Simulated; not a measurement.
rocksalt-structured YbN

Computed with an electronic-structure code (plane waves, PAW): PBE+U, U = 8.0 eV, J = 0.7 eV (Liechtenstein form) on Yb f, fully localised double counting, collinear spin, scalar-relativistic, 420 eV, PAW set soft_2, 7×7×7 mesh, Gaussian smearing of 0.05 eV.

```yaml
crystal:
  lattice:
    - [0.00000, 2.39260, 2.39260]
    - [2.39260, 0.00000, 2.39260]
    - [4.78520, 4.78520, 0.00000]
  atoms:
    - { symbol: Yb, position: [0.50000, 0.50000, 0.25000] }
    - { symbol: N, position: [0.00000, 0.00000, 0.00000] }
    - { symbol: Yb, position: [0.50000, 0.50000, 0.75000] }
    - { symbol: N, position: [0.00000, 0.00000, 0.50000] }
```

The structure type is one reported for this compound, at the reported volume. The cell shown is twice the primitive one, so that more magnetic patterns fit.

Cell and atoms stay fixed. Atoms count from 1 in the text and from 0 in parts of the program's output.

Two runs on this cell converged from different starts. The ends of their outputs, energies left out (λ are the eigenvalues of a shell's occupation matrix):

Run A:

```
Magnetization: 0.0000 μB (29.0000 up, 29.0000 down)
Absolute magnetization: 2.0310 μB (∫|ρ↑−ρ↓|, with the PAW one-centre terms)
Per-site moments (μB) at R_I (Å): [(0.98389, 0.98695), (-0.00040, 0.98695), (-0.98340, 0.98695), (-0.00040, 0.98695)]
Entropy (-TS):   -0.000143 eV (-0.036 meV/atom)
Fermi energy:    16.392544 eV
--- Forces (eV/Å), atoms counted from 1 ---
  atom   1  Yb     0.00000000     0.00000000     0.00000000
  atom   2  N      0.02804338     0.01299140    -0.01306501
  atom   3  Yb     0.00000000     0.00000000     0.00000000
  atom   4  N     -0.02804338    -0.01299140     0.01306501
--- Stress (GPa, compression-positive) ---
        0.831426      -0.018828       0.019206
       -0.018797       0.863217       0.439444
        0.019237       0.439456       0.862349
  P = ⅓ Tr σ = 0.8523 GPa (8.523 kbar)
--- Löwdin populations: 4 sites ---
  site symbol       q [e]    m [muB]
     0     Yb     23.3961     0.9734
     1      N      5.5479    -0.0006
     2     Yb     23.3956    -0.9722
     3      N      5.5479    -0.0006
--- Occupation matrices: 2 shells (run DFT+U table (all-electron-ortho-atomic); ε = 6.97e-3) ---
  Yb0 f_4F up     Tr n = 6.9831  λ = 0.997 0.997 0.997 0.998 0.998 0.998 0.998
  Yb0 f_4F dn     Tr n = 6.0131  λ = 0.025 0.998 0.998 0.998 0.998 0.998 0.998
  Yb2 f_4F up     Tr n = 6.0135  λ = 0.026 0.998 0.998 0.998 0.998 0.998 0.998
  Yb2 f_4F dn     Tr n = 6.9831  λ = 0.997 0.997 0.997 0.998 0.998 0.998 0.998
```

Run B:

```
Magnetization: 0.0000 μB (29.0000 up, 29.0000 down)
Absolute magnetization: 0.0000 μB (∫|ρ↑−ρ↓|, with the PAW one-centre terms)
Per-site moments (μB) at R_I (Å): [(0.00000, 0.98695), (0.00000, 0.98695), (0.00000, 0.98695), (0.00000, 0.98695)]
Entropy (-TS):   -0.002734 eV (-0.684 meV/atom)
Fermi energy:    14.856398 eV
--- Forces (eV/Å), atoms counted from 1 ---
  atom   1  Yb     0.00000000     0.00000000     0.00000000
  atom   2  N      0.00000000     0.00000000     0.00000000
  atom   3  Yb     0.00000000     0.00000000     0.00000000
  atom   4  N      0.00000000     0.00000000     0.00000000
--- Stress (GPa, compression-positive) ---
        8.846238      -0.409923       0.409923
       -0.409923       8.846238       0.409923
        0.409923       0.409923       8.846238
  P = ⅓ Tr σ = 8.8462 GPa (88.462 kbar)
--- Löwdin populations: 4 sites ---
  site symbol       q [e]    m [muB]
     0     Yb     23.6538     0.0000
     1      N      5.3254     0.0000
     2     Yb     23.6538     0.0000
     3      N      5.3254     0.0000
--- Occupation matrices: 2 shells (run DFT+U table (all-electron-ortho-atomic); ε = 6.28e-4) ---
  Yb0 f_4F up     Tr n = 6.8271  λ = 0.949 0.955 0.955 0.990 0.990 0.992 0.996
  Yb0 f_4F dn     Tr n = 6.8271  λ = 0.949 0.955 0.955 0.990 0.990 0.992 0.996
  Yb2 f_4F up     Tr n = 6.8271  λ = 0.949 0.955 0.955 0.990 0.990 0.992 0.996
  Yb2 f_4F dn     Tr n = 6.8271  λ = 0.949 0.955 0.955 0.990 0.990 0.992 0.996
```

Question: Which run lies higher in energy, by how much, and why?

Answer: Run B, by 452.0 meV/atom. Run B has no gap on the mesh (a metal); run A has a gap of 0.10 eV (close to the smearing width). Run B kept 12 symmetry operations, run A 2. Flag on run B: starting moments lost. The shells hold other numbers of electrons (13.65 in run B, 13.00 in run A; filled orbitals 14 against 13): the states differ in the valence of the ion. Which valence lies lower hangs on U, the functional and the spin–orbit coupling left out, so this order may be an artefact of the level. The Hubbard term of the energy is 0.40 eV per cell in run A and 2.43 eV in run B. Of the difference of 1.81 eV per cell, the Hubbard term gives 2.03 eV and all other terms -0.22 eV, so the Hubbard term alone decides the order: the other terms favour run B. The other terms are taken on each state's own density, so they aren't the result of a run without U.

Every start opposed the Yb moments, so their parallel order wasn't tried.

Run B started from atoms, symmetry kept, no search, moments Yb1 1.00; Yb3 -1.00 μB. Run A started from: random orbitals: random mixtures, high spin, moments Yb1 1.00; Yb3 -1.00 μB, occupations held for 12 iterations. At this level the cell was started in 11 ways. Run A holds the lowest state found for this cell, which doesn't make it the ground state. For metallic states the mesh is coarse, so energy differences carry some meV/atom. Spin–orbit coupling is left out. The value of U was drawn from a range and not derived for this compound; another value can change gaps, moments and the order of states. A gap on the mesh alone may shrink between mesh points.

Run times: 11 timed runs behind this (inputs of 4 atoms) took 5.5 s to 3.8 min of wall time each (median 19 s), on 4 threads of Arm Neoverse V1. Launch command: `dft run input.yaml --threads 4 --pin off --max-ram 6144MiB --backend cpu --events-out ev --progress --plain --runs-dir out`. The hosts were shared, and the program was a development build.
